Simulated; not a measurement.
Start of a relaxation of HoSiI₄:

```xyz
6
Lattice="3.9018 0.0000 0.0000 -1.9509 3.3790 0.0000 0.0000 0.0000 15.5674" Properties=species:S:1:pos:R:3 pbc="T T T"
Ho    1.9509    1.1263    7.7837
Si    1.9509    1.1263    0.0000
I     0.0000    2.2527    9.7445
I     0.0000    0.0000   13.6700
I     0.0000    0.0000    1.8974
I     0.0000    2.2527    5.8228
```

All numbers below come from DFT PBE, scalar-relativistic, plane waves, PAW, and for the lanthanide a 4f-in-core norm-conserving potential. Cutoff 690 eV, Gaussian smearing, Γ-centred meshes. Cell and atoms relax first on a coarse mesh, the cell is then made exact in the group found at 0.06 to 0.08 Å, and last on a converged mesh; the steps can't lower the symmetry of their start. No spin polarisation.

A guess keeps its type if space group and coordination stay and the shape of the cell changes little (axis ratios within about 15 %, angles within 6°); the volume may change.

Task: Does this structure survive the relaxation?

Result: It keeps its type. The symmetry stays P-6m2 (No. 187). The volume per atom grows by 14.6 %, from 34.2 to 39.2 Å³. The shortest distance goes from 2.95 Å (Si–I) to 3.02 Å (Si–I). The ratio c/a of the conventional cell changes by a factor of 1.00. Counting neighbours within 15 % of an atom's shortest distance, the start has Ho 6, I 3, Si 6 and the end Ho 6, I 3, Si 6.

The last run used a 12×12×2 mesh (in the run's order of axes) for its 6-atom cell and Gaussian smearing of 0.10 eV. Weakly bound directions are ill-defined at this level, which has no dispersion term. These runs have no spin–orbit coupling, which can matter for I. An odd number of valence electrons (the lanthanide is held trivalent, its 4f shell in the core) allows no gap without spin; another valence of the lanthanide, a larger cell or a magnetic state could open one. A structure relaxed within its symmetry needn't be a true minimum. Another cell of the same search, in P2/m, lies 43 meV/atom lower, so this cell isn't the stable form at this level.

The lanthanide is trivalent by construction, without f bands, f moments or other valences.

Run times: 3 of the runs behind this (PBE cell relaxation; inputs of 6 atoms) took 2.1 to 18 min of wall time each, on 1 to 4 threads of Intel Xeon at 2.5 GHz (Skylake/Cascade Lake). Launch command of the longest: `dft run input.yaml --threads 1 --pin off --max-ram 2816MiB --backend cpu --events-out ev --progress --plain --runs-dir out`. The hosts were shared, and the program was a development build.
